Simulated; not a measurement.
# Co: LDA, GGA and meta-GGA on one cell

How much do pressure and electronic structure of Co hang on the functional? The cell is held and solved under LDA, PBEsol, r²SCAN. Some runs scale the volume too.

Method: DFT, scalar-relativistic, functionals as named in each step.

1 further run of the same task is left out (set aside as unsound or not needed).

**1. The starting structure**

Symmetry: Im-3m, No. 229, cubic system. The conventional cell has a = 2.812 Å, b = 2.812 Å, c = 2.812 Å, α = 90.00°, β = 90.00°, γ = 90.00°. Around Co (site symmetry m-3m) lie 8 Co at 2.43 Å.

Coordinates:

```
Co
1.0
    -1.40579    1.40579    1.40579
     1.40579   -1.40579    1.40579
     1.40579    1.40579   -1.40579
Co
1
Direct
  0.00000 0.00000 0.00000
```

**2. LDA, LAPW**

input.yaml

```yaml
crystal:
  lattice:
    - [-1.4057930516, 1.4057930516, 1.4057930516]
    - [1.4057930516, -1.4057930516, 1.4057930516]
    - [1.4057930516, 1.4057930516, -1.4057930516]
  atoms:
    - { symbol: Co, position: [0.0, 0.0, 0.0], spin: 2.0 }
magnetization:
  spin_polarized: true
kpoints:
  mp_grid: { grid: [16, 16, 16] }
  band_path:
    path:
      - [0.0, 0.0, 0.0]
      - [0.5, -0.5, 0.5]
      - [0.0, 0.0, 0.5]
      - [0.0, 0.0, 0.0]
      - [0.25, 0.25, 0.25]
      - [0.5, -0.5, 0.5]
      - [0.25, 0.25, 0.25]
      - [0.0, 0.0, 0.5]
    npoints: 5
scf:
  occupations: { method: fermi_dirac, width: 0.08 }
hamiltonian:
  xc: lda
  pseudopotentials: { kind: all_electron, lapw: { basis_error: 0.001 } }
output:
  forces: true
  stress: true
  eigenvalues: true
```

**3. LDA, PAW**

input.yaml: that of step 2 with these lines changed.

```diff
@@ -26,3 +26,3 @@
   xc: lda
-  pseudopotentials: { kind: all_electron, lapw: { basis_error: 0.001 } }
+  pseudopotentials: { kind: paw }
 output:
@@ -31 +31,2 @@
   eigenvalues: true
+  efg: { contact_densities: true }
```

**4. PBEsol, LAPW**

input.yaml: that of step 3 with these lines changed.

```diff
@@ -25,4 +25,4 @@
 hamiltonian:
-  xc: lda
-  pseudopotentials: { kind: paw }
+  xc: pbesol
+  pseudopotentials: { kind: all_electron, lapw: { basis_error: 0.001 } }
 output:
@@ -31,2 +31 @@
   eigenvalues: true
-  efg: { contact_densities: true }
```

**5. PBEsol, PAW**

input.yaml: that of step 4 with these lines changed.

```diff
@@ -26,3 +26,3 @@
   xc: pbesol
-  pseudopotentials: { kind: all_electron, lapw: { basis_error: 0.001 } }
+  pseudopotentials: { kind: paw }
 output:
@@ -31 +31,2 @@
   eigenvalues: true
+  efg: { contact_densities: true }
```

**6. PBEsol, LAPW, volume × 0.96**

input.yaml

```yaml
crystal:
  lattice:
    - [-1.3867935192, 1.3867935192, 1.3867935192]
    - [1.3867935192, -1.3867935192, 1.3867935192]
    - [1.3867935192, 1.3867935192, -1.3867935192]
  atoms:
    - { symbol: Co, position: [0.0, 0.0, 0.0], spin: 2.0 }
magnetization:
  spin_polarized: true
kpoints:
  mp_grid: { grid: [16, 16, 16] }
scf:
  occupations: { method: fermi_dirac, width: 0.08 }
hamiltonian:
  xc: pbesol
  pseudopotentials: { kind: all_electron, lapw: { basis_error: 0.001 } }
output:
  forces: true
  stress: true
  eigenvalues: true
```

**7. PBEsol, PAW, volume × 0.96**

input.yaml: that of step 6 with these lines changed.

```diff
@@ -15,3 +15,3 @@
   xc: pbesol
-  pseudopotentials: { kind: all_electron, lapw: { basis_error: 0.001 } }
+  pseudopotentials: { kind: paw }
 output:
@@ -20 +20,2 @@
   eigenvalues: true
+  efg: { contact_densities: true }
```

**8. r²SCAN, LAPW**

input.yaml

```yaml
crystal:
  lattice:
    - [-1.4057930516, 1.4057930516, 1.4057930516]
    - [1.4057930516, -1.4057930516, 1.4057930516]
    - [1.4057930516, 1.4057930516, -1.4057930516]
  atoms:
    - { symbol: Co, position: [0.0, 0.0, 0.0], spin: 2.0 }
magnetization:
  spin_polarized: true
kpoints:
  mp_grid: { grid: [16, 16, 16] }
  band_path:
    path:
      - [0.0, 0.0, 0.0]
      - [0.5, -0.5, 0.5]
      - [0.0, 0.0, 0.5]
      - [0.0, 0.0, 0.0]
      - [0.25, 0.25, 0.25]
      - [0.5, -0.5, 0.5]
      - [0.25, 0.25, 0.25]
      - [0.0, 0.0, 0.5]
    npoints: 5
scf:
  occupations: { method: fermi_dirac, width: 0.08 }
hamiltonian:
  xc: r2scan
  pseudopotentials: { kind: all_electron, lapw: { basis_error: 0.001 } }
output:
  forces: true
  stress: true
  eigenvalues: true
```

**9. r²SCAN, PAW**

input.yaml: that of step 8 with these lines changed.

```diff
@@ -26,3 +26,3 @@
   xc: r2scan
-  pseudopotentials: { kind: all_electron, lapw: { basis_error: 0.001 } }
+  pseudopotentials: { kind: paw }
 output:
@@ -31 +31,2 @@
   eigenvalues: true
+  efg: { contact_densities: true }
```

(Steps that only read results are left out.)

Before running it: what results should come out? Wanted: pressure, LDA; pressure, PBEsol; pressure, r²SCAN; pressure, PBEsol, LAPW, volume × 0.96.

The runs gave:

| quantity | value |
| --- | --- |
| pressure, LDA (LAPW) | -18.18 GPa |
| pressure, PBEsol (LAPW) | -9.90 GPa |
| pressure, r²SCAN (LAPW) | -2.55 GPa |
| pressure, PBEsol, LAPW, volume × 0.96 | -1.79 GPa |

**Reading.** At the same cell the pressure rises in the order LDA (-18.2 GPa) < PBEsol (-9.9 GPa) < r²SCAN (-2.6 GPa) (LAPW): the lower it is, the smaller the cell that the functional wants. A straight line through the two PBEsol volumes puts zero pressure near 10.57 Å³/atom. Over the pairs set side by side here (LDA, PBEsol, PBEsol, r²SCAN), PAW stays within 0.37 GPa of LAPW. Other magnetic orders may lie lower; this is the state that the run reached.

Timing: 8 timed runs behind this needed 5.5 to 44 s of wall time each (median 18 s), on one thread (processor not recorded). The program was a development build.
